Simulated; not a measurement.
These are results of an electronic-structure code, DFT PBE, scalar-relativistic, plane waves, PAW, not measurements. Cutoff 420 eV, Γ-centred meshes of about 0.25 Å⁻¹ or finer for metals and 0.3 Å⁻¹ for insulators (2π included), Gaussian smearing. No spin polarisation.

These are static total energies at zero pressure.

Compare these two cells of YbSi₂Os₂, each relaxed at this level.

A. Space group P-3m1 (No. 164), trigonal, a = 3.993 Å, c = 6.684 Å. Yb is surrounded by 6 Si at 2.98 Å and 6 Os at 3.30 Å; Si is surrounded by 4 Os at 2.35–2.43 Å and 3 Yb at 2.98 Å; around Os lie 4 Si at 2.35–2.43 Å, 3 Os at 3.03 Å and 3 Yb at 3.30 Å.

B. Space group I4/mmm (No. 139), tetragonal, a = 4.151 Å, c = 10.058 Å. Around Yb lie 8 Os at 3.18 Å and 8 Si at 3.26 Å; Si is surrounded by 4 Os at 2.45 Å, 4 Si at 2.93 Å and 4 Yb at 3.26 Å; around Os lie 1 Os at 2.44 Å, 4 Si at 2.45 Å and 4 Yb at 3.18 Å.

Problem. Which form is favoured at zero pressure, and by what margin per atom?

Solution. B is lower, by 100 meV/atom. A has space group P-3m1 (No. 164), 18.5 Å³/atom and no gap on its mesh; B has space group I4/mmm (No. 139), 17.3 Å³/atom and no gap. Counting Si atoms around Os and Yb (those within 1.25 times the shortest such distance or 1.15 times the sum of covalent radii, 1.27 where that leaves under three), A has Yb 6, Os 4 and B has Yb 8, Os 4. The denser one is the lower, and pressure would at first widen the difference. Both come from trial cells of a structure search, whose lowest cell (I4/mmm, 16.9 Å³/atom) lies 226 meV/atom below the lower of the two. The part of the Crystallography Open Database at hand lists YbSi2Os2 in space group No. 139, among them I4/mmm; no cell here was matched to those entries.

These runs have no spin–orbit coupling, which can matter for Os. The 4f shell of Yb is treated without a Hubbard U. Trial moments fell under 0.15 μB along the way in P-3m1 and I4/mmm; another start might hold them. Cells relaxed within their symmetry can be saddle points. Some structure types and database cells were kept out of the candidates from the start, so a known form may be missing.

Wall time of the runs with 5 atoms in the input, where recorded: PBE single point (2 runs), 14 to 20 s each; PBE cell relaxation (3 runs), 39 to 62 s each. They ran on one thread of Intel Xeon 6975P-C (Granite Rapids). Launch command: `dft run input.yaml --threads 1 --pin off --max-ram 2560MiB --backend cpu --events-out ev --progress --plain --runs-dir out`. The times give a sense of scale, and aren't a controlled comparison. The hosts were shared, so the times are rough. The program was a development build.
